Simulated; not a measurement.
Trial structure of Be₂Se₃, not yet relaxed:

```xyz
5
Lattice="-3.1324 3.1324 2.7910 3.1324 -3.1324 2.7910 3.1324 3.1324 -2.7910" Properties=species:S:1:pos:R:3 pbc="T T T"
Be    0.0000    0.0000    1.6828
Be    0.0000    0.0000    3.8991
Se    0.0000    3.1324    1.3955
Se    3.1324    0.0000    1.3955
Se    0.0000    0.0000    0.0000
```

These are results of DFT PBE, scalar-relativistic, plane waves, PAW, not measurements. Plane waves to 420 eV, a k mesh through Γ of 4×4×4 on the computed 5-atom cell and Gaussian smearing (0.10 eV); no spin polarisation.

The zero of energy is the elements' standard structures at the same level; no fitted shifts are applied.

Q: What does a single point on this coarse mesh give?

A: The pressure is 10.0 GPa (the mean over three directions, positive in compression), the largest force is 8.78 eV/Å, and the energy is +1.12 eV/atom against the elements. The shortest distance is 1.68 Å.

Q: How much does it gain on relaxing, and where does it end?

A: Relaxing gains about 1.2 eV/atom (the start's value is from the coarse mesh, so the gain is rough) in 46 ionic steps and ends at −0.07 eV/atom on the finer mesh. The symmetry stays I4/mmm (No. 139). The volume per atom grows by 6.4 %, from 21.9 to 23.3 Å³. The shortest distance goes from 1.68 Å (Be–Se) to 2.07 Å (Be–Se). The ratio c/a of the conventional cell changes by a factor of 3.43. Conventional cell: a = 4.242 Å, c = 12.953 Å. Be has 1 Se at 2.07 Å and 4 Se at 2.42 Å; Se on a site of symmetry -4m2 is surrounded by 4 Be at 2.42 Å and 4 Se at 3.00 Å; Se on a site of symmetry 4/mmm is surrounded by 2 Be at 2.07 Å.

The last run used a 12×12×12 mesh for its 5-atom cell and Gaussian smearing of 0.10 eV. The cell is a metal run without spin; a magnetic state may lie lower. The reference form of Se is held partly by dispersion forces, which this level lacks. The relaxation can't lower the symmetry of the start. Symmetry constrained the relaxation, so the result can be a saddle point. Another cell of Be2Se3 relaxed alike, in P-62m, lies 199 meV/atom lower, so this cell isn't the stable form at this level.

Wall-clock times with 5 atoms in the input, where recorded: PBE single point, 5.2 s; PBE cell relaxation (4 runs), 33 s to 4.5 min each. They ran on one thread of AMD EPYC (Zen 3). Launch command: `dft run input.yaml --threads 1 --pin off --max-ram 2560MiB --backend cpu --events-out ev --progress --plain --runs-dir out`. The times give a sense of scale, and aren't a controlled comparison. The hosts were shared with other jobs. The program was a development build.
